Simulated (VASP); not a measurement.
# GaSb (an interface model) in VASP: single point with PBE+D3(BJ)

Aim: the single point of GaSb (an interface model) with PBE+D3(BJ).

Everything below comes from runs of VASP 6.6.1. Logs are shortened: lines on timing, memory, paths and dates and some standing lists are left out, and cuts for length are marked.

## (1) The crystal as given

The cell holds a interface, 16 atoms: a = 4.394 Å, b = 4.394 Å, c = 28.735 Å, α = 90.00°, β = 90.00°, γ = 120.00°.

The cell was built by a generator and needn't be a form met in nature.

## (2) Single point, PBE+D3(BJ)

INCAR reads:

```
ALGO     = Fast           # electronic algorithm
EDIFF    = 1E-6           # SCF threshold, eV
ENCUT    = 520            # plane-wave cutoff, eV
GGA      = PE             # functional
ISIF     = 2              # what is computed and relaxed
ISMEAR   = 0              # smearing method
IVDW     = 12             # dispersion correction
LASPH    = T              # aspherical terms in the spheres
LCHARG   = F              # write CHGCAR
LREAL    = Auto         
LWAVE    = F              # write WAVECAR
NBANDS   = 86             # bands
NELM     = 100            # most SCF steps
PREC     = Accurate       # precision mode
SIGMA    = 0.03           # smearing width, eV
```

KPOINTS reads:

```
k-points
0
Gamma
  9 9 1
```

POSCAR reads:

```
GaSb
1.0
    4.3941958007      0.0000000293      0.0000000000
   -2.1970979257      3.8054851779      0.0000000000
    0.0000000000      0.0000000000     28.7353889259
Ga Sb
8 8
Direct
    0.0000000000      0.0000000000     -0.0001873587
    0.3333333333      0.6666666667      0.1253523493
    0.6666666667      0.3333333333      0.2500565931
    0.0000000000      0.0000000000      0.3748937487
    0.3333333333      0.6666666667      0.4998126413
    0.0000000000      0.0000000000      0.6253523493
    0.6666666667      0.3333333333      0.7500565931
    0.3333333333      0.6666666667      0.8748937487
    0.0000000000      0.0000000000      0.0939966133
    0.3333333333      0.6666666667      0.2188222924
    0.6666666667      0.3333333333      0.3436481527
    0.0000000000      0.0000000000      0.4684171008
    0.3333333333      0.6666666667      0.5939966133
    0.0000000000      0.0000000000      0.7188222924
    0.6666666667      0.3333333333      0.8436481527
    0.3333333333      0.6666666667      0.9684171008
```

Potentials or basis: VASP PAW PBE potentials, release 64 (Ga_d, Sb).

The run is started by

```console
> cat potpaw_PBE.64/Ga_d/POTCAR potpaw_PBE.64/Sb/POTCAR > POTCAR
> mpirun -np 1 vasp_std > vasp.out
```

OUTCAR:

```text
EDIFF = 1E-6
   ENCUT = 520
   GGA = PE
   ISIF = 2
   ISMEAR = 0
   IVDW = 12
   LASPH = T
   LREAL = Auto
   NELM = 100
   PREC = Accurate
 IVDW          = 12

 ion  position               nearest neighbor table
   1  0.000  0.000  1.000-  16 2.69  16 2.69  16 2.69   9 2.71
   2  0.333  0.667  0.125-  10 2.69   9 2.69   9 2.69   9 2.69
   3  0.667  0.333  0.250-  11 2.69  10 2.69  10 2.69  10 2.69
   4  0.000  0.000  0.375-  12 2.69  11 2.69  11 2.69  11 2.69
   5  0.333  0.667  0.500-  12 2.69  12 2.69  12 2.69  13 2.71
   6  0.000  0.000  0.625-  14 2.69  13 2.69  13 2.69  13 2.69
[... 8 lines left out ...]
  15  0.667  0.333  0.844-   7 2.69   8 2.69   8 2.69   8 2.69
  16  0.333  0.667  0.968-   8 2.69   1 2.69   1 2.69   1 2.69

  LATTYP: Found a hexagonal cell.
 ALAT       =     4.3941958007
 C/A-ratio  =     6.5393965652

  Lattice vectors:

 A1 = (   4.3941958007,   0.0000000293,   0.0000000000)
 A2 = (  -2.1970979257,   3.8054851779,   0.0000000000)
 A3 = (   0.0000000000,   0.0000000000,  28.7353889259)

Analysis of symmetry for initial positions (statically):
=====================================================================
 Subroutine PRICEL returns:
 Original cell was already a primitive cell.

 Routine SETGRP: Setting up the symmetry group for a
 hexagonal supercell.

 Subroutine GETGRP returns: Found 12 space group operations
 (whereof  6 operations were pure point group operations)
 out of a pool of 24 trial point group operations.

The static configuration has the point symmetry C_3v.
 The point group associated with its full space group is C_6v.

Analysis of symmetry for dynamics (positions and initial velocities):
=====================================================================
 Subroutine PRICEL returns:
 Original cell was already a primitive cell.

 Routine SETGRP: Setting up the symmetry group for a
 hexagonal supercell.

 Subroutine GETGRP returns: Found 12 space group operations
 (whereof  6 operations were pure point group operations)
 out of a pool of 24 trial point group operations.

The dynamic configuration has the point symmetry C_3v.
 The point group associated with its full space group is C_6v.

 Subroutine INISYM returns: Found 12 space group operations
 (whereof  6 operations are pure point group operations),
 and found     1 'primitive' translations

----------------------------------------------------------------------------------------

                                     Primitive cell

  volume of cell :     480.5145

  direct lattice vectors                    reciprocal lattice vectors
     4.394195801  0.000000029  0.000000000     0.227572926  0.131389292  0.000000000
    -2.197097926  3.805485178  0.000000000    -0.000000002  0.262778581  0.000000000
     0.000000000  0.000000000 28.735388926     0.000000000  0.000000000  0.034800295

  length of vectors
     4.394195801  4.394195801 28.735388926     0.262778581  0.262778581  0.034800295

  position of ions in fractional coordinates (direct lattice)
     0.000000000  0.000000000  0.999812641
     0.333333333  0.666666667  0.125352349
     0.666666667  0.333333333  0.250056593
     0.000000000  0.000000000  0.374893749
     0.333333333  0.666666667  0.499812641
     0.000000000  0.000000000  0.625352349
[... 8 lines left out ...]
     0.666666667  0.333333333  0.843648153
     0.333333333  0.666666667  0.968417101

  ion indices of the primitive-cell ions
   primitive index   ion index
                 1           1
                 2           2
                 3           3
                 4           4
                 5           5
                 6           6
[... 8 lines left out ...]
                15          15
                16          16

----------------------------------------------------------------------------------------

 KPOINTS: k-points

Automatic generation of k-mesh.
 Grid dimensions read from file:
 generate k-points for:    9    9    1

 Generating k-lattice:

  Cartesian coordinates                     Fractional coordinates (reciprocal lattice)
     0.025285881  0.014598810  0.000000000     0.111111111 -0.000000000  0.000000000
    -0.000000000  0.029197620  0.000000000    -0.000000000  0.111111111  0.000000000
     0.000000000  0.000000000  0.034800295     0.000000000  0.000000000  1.000000000

  Length of vectors
     0.029197620  0.029197620  0.034800295

  Shift w.r.t. Gamma in fractional coordinates (k-lattice)
     0.000000000  0.000000000  0.000000000

 Subroutine IBZKPT returns following result:
 ===========================================

 Found     12 irreducible k-points:

 Following reciprocal coordinates:
            Coordinates               Weight
  0.000000  0.000000  0.000000      1.000000
  0.111111 -0.000000  0.000000      6.000000
  0.222222 -0.000000  0.000000      6.000000
  0.333333 -0.000000  0.000000      6.000000
  0.444444 -0.000000  0.000000      6.000000
  0.111111  0.111111  0.000000      6.000000
  0.222222  0.111111  0.000000     12.000000
  0.333333  0.111111  0.000000     12.000000
  0.444444  0.111111  0.000000      6.000000
  0.222222  0.222222  0.000000      6.000000
  0.333333  0.222222  0.000000     12.000000
  0.333333  0.333333  0.000000      2.000000
   k-points           NKPTS =     12   k-points in BZ     NKDIM =     12   number of bands    NBANDS=     86
   number of dos      NEDOS =    301   number of ions     NIONS =     16
   total plane-waves  NPLWV = 279936
   dimension x,y,z NGX =    36 NGY =   36 NGZ =  216
   dimension x,y,z NGXF=    72 NGYF=   72 NGZF=  432
   ions per type =               8   8
   NGX,Y,Z   is equivalent  to a cutoff of  13.62, 13.62, 12.50 a.u.
   NGXF,Y,Z  is equivalent  to a cutoff of  27.24, 27.24, 24.99 a.u.
 SYSTEM =  unknown system
   PREC   = accura    normal or accurate (medium, high low for compatibility)
   ISTART =      0    job   : 0-new  1-cont  2-samecut
   ICHARG =      2    charge: 1-file 2-atom 10-const
   ISPIN  =      1    spin polarized calculation?
   LNONCOLLINEAR =      F non collinear calculations
   LSORBIT =      F    spin-orbit coupling
   LASPH  =      T    aspherical Exc in radial PAW
   ENCUT  =  520.0 eV  38.22 Ry    6.18 a.u.   8.17  8.17 53.43*2*pi/ulx,y,z
   NELM   =    100;   NELMIN=  2; NELMDL= -5     # of ELM steps
   EDIFF  = 0.1E-05   stopping-criterion for ELM
   LREAL  =      T    real-space projection
   EDIFFG = 0.1E-04   stopping-criterion for IOM
   NSW    =      0    number of steps for IOM
   IBRION =     -1    ionic relax: 0-MD 1-quasi-New 2-CG
   NFREE  =      0    steps in history (QN), initial steepest desc. (CG)
   ISIF   =      2    stress and relaxation
   ISYM   =      2    0-nonsym 1-usesym 2-fastsym
   POTIM  = 0.5000    time-step for ionic-motion
   TEBEG  =    0.0;   TEEND  =   0.0 temperature during run
   PSTRESS=    0.0 pullay stress
   NELECT =     144.0000    total number of electrons
   NUPDOWN=      -1.0000    fix difference up-down
   EMIN   =  10.00;   EMAX   =-10.00  energy-range for DOS
   EFERMI =   0.00;   METHOD = LEGACY
   ISMEAR =     0;   SIGMA  =   0.03  broadening in eV -4-tet -1-fermi 0-gaus
   EFERMI_NEDOS =   21; number of points for ismear=-14 and -15
   IALGO  =     68    algorithm
   IMIX   =      4    mixing-type and parameters
     AMIX     =   0.40;   BMIX     =  1.00
     AMIX_MAG =   1.60;   BMIX_MAG =  1.00
  volume/ion in A,a.u.               =      30.03       202.67
  Fermi-wavevector in a.u.,A,eV,Ry     =   1.095536  2.070264 16.329713  1.200200
  Thomas-Fermi vector in A             =   2.231862
   LORBIT       =      0    0 simple, 1 ext, 2 COOP (PROOUT), +10 PAW based schemes
   GGA     = PE    functional components
   LHFCALC =     F    Hartree Fock is set to
   AEXX    =    0.0000 exact exchange contribution
   IVDW    =    12    specifies the selected vdW correction
   LEPSILON=     F    determine dielectric tensor
   LRPA    =     F    only Hartree local field effects (RPA)
 non-spin polarized calculation
 RMM-DIIS sequential band-by-band and
 Gauss-broadening in eV      SIGMA  =   0.03
  energy-cutoff  :      520.00
  volume of cell :      480.51
 maximum number of plane-waves:     12964
 NGX is ok and might be reduce to    36
   NGX = 17   NGY = 17   NGZ =107

 number of electron     143.9999977 magnetization

 Free energy of the ion-electron system (eV)
  ---------------------------------------------------
  ext. energy  EPLUGINS =         0.00000000
  ---------------------------------------------------
  free energy    TOTEN  =       -58.92507229 eV

  energy without entropy =      -58.92462674  energy(sigma->0) =      -58.92484952

 E-fermi :   4.4153     XC(G=0):  -8.8799

 val. band max:        4.4147436631   @ k =   0.0000   0.0000   0.0000
 cond. band min:       4.6472924653   @ k =   0.0000   0.0000   0.0000
 fundamental gap:      0.2325488022
 Fermi energy:         4.4153355925

 k-point     1 :       0.0000    0.0000    0.0000
  band No.  band energies     occupation
      1     -10.5811      2.00000
      2     -10.5800      2.00000
      3     -10.5739      2.00000
      4     -10.5705      2.00000
      5     -10.5659      2.00000
      6     -10.5628      2.00000
[... 76 lines left out ...]
     83       7.2594      0.00000
     84       7.4533      0.00000

 k-point     2 :       0.1111   -0.0000    0.0000
  band No.  band energies     occupation
      1     -10.5825      2.00000
      2     -10.5816      2.00000
      3     -10.5759      2.00000
      4     -10.5728      2.00000
      5     -10.5686      2.00000
      6     -10.5641      2.00000
[... 859 lines left out ...]
     83       7.9067      0.00000
     84       7.9540      0.00000

 k-point    12 :       0.3333    0.3333    0.0000
  band No.  band energies     occupation
      1     -10.5911      2.00000
      2     -10.5911      2.00000
      3     -10.5897      2.00000
      4     -10.5897      2.00000
      5     -10.5822      2.00000
      6     -10.5822      2.00000
[... 76 lines left out ...]
     83       8.3076      0.00000
     84       8.4500      0.00000
 [bands above 84 left out]

------------------------ aborting loop because EDIFF is reached ----------------------------------------

 Edisp (eV)   -5.04246

 E8    (eV) :    -2.3609

  FORCE on cell =-STRESS in cart. coord.  units (eV):
  Direction    XX          YY          ZZ          XY          YZ          ZX
  --------------------------------------------------------------------------------------
  -------------------------------------------------------------------------------------
  Total      -5.76669    -5.76669    -5.47291    -0.00000    -0.00000     0.00000
  in kB     -19.22785   -19.22785   -18.24830    -0.00000    -0.00000     0.00000
  external pressure =      -18.90 kB  Pullay stress =        0.00 kB

 VOLUME and BASIS-vectors are now :
 -----------------------------------------------------------------------------
  energy-cutoff  :      520.00
  volume of cell :      480.51
      direct lattice vectors                 reciprocal lattice vectors
     4.394195801  0.000000029  0.000000000     0.227572926  0.131389292  0.000000000
    -2.197097926  3.805485178  0.000000000    -0.000000002  0.262778581  0.000000000
     0.000000000  0.000000000 28.735388926     0.000000000  0.000000000  0.034800295

 POSITION                                       TOTAL-FORCE (eV/Angst)
 -----------------------------------------------------------------------------------
      0.00000      0.00000     28.73001        -0.000000      0.000000     -0.003390
     -0.00000      2.53699      3.60205        -0.000000      0.000000     -0.000992
      2.19710      1.26850      7.18547         0.000000     -0.000000     -0.005613
      0.00000      0.00000     10.77272         0.000000     -0.000000     -0.006821
     -0.00000      2.53699     14.36231         0.000000     -0.000000     -0.003390
      0.00000      0.00000     17.96974         0.000000     -0.000000     -0.000992
[... 8 lines left out ...]
      2.19710      1.26850     24.24256        -0.000000     -0.000000      0.003022
     -0.00000      2.53699     27.82784         0.000000     -0.000000      0.006687
 -----------------------------------------------------------------------------------
    total drift:                               -0.000000     -0.000001      0.058678

  FREE ENERGIE OF THE ION-ELECTRON SYSTEM (eV)
  ---------------------------------------------------
  free  energy   TOTEN  =       -63.9675307318 eV

  energy  without entropy=      -63.9670851795  energy(sigma->0) =      -63.96730796
```

Run time: 15 min. Hardware: 1 thread of Intel Xeon Platinum 8259CL at 2.50GHz (Skylake/Cascade Lake), shared host; peak memory 0.73 GiB.

What came out:

| Quantity | Value |
| --- | --- |
| Free energy | -63.9675 eV |
| Pressure | -1.9 GPa |
| Largest force | 0.009 eV/Å |
| Band gap on the k mesh | none (metal or under the smearing width) |
| Dispersion energy per atom | -0.315 eV |

Forces in eV/Å, atoms in the order of the input:
```
Ga   0.000  0.000 -0.003
Ga   0.000  0.000 -0.001
Ga   0.000  0.000 -0.006
Ga   0.000  0.000 -0.007
Ga   0.000  0.000 -0.003
Ga   0.000  0.000 -0.001
Ga   0.000  0.000 -0.006
Ga   0.000  0.000 -0.007
Sb   0.000  0.000 -0.002
Sb   0.000  0.000  0.009
Sb   0.000  0.000  0.003
Sb   0.000  0.000  0.007
Sb   0.000  0.000 -0.002
Sb   0.000  0.000  0.009
Sb   0.000  0.000  0.003
Sb   0.000  0.000  0.007
```

Levels at points of the mesh, in eV from the Fermi level:
```csv
k point,band 70,band 71,band 72,band 73,band 74,band 75
"(0.00, 0.00, 0.00)",-0.22,-0.04,0.00,0.00,0.23,0.31
```

Spin-orbit coupling is left out, which matters for the levels of Sb.
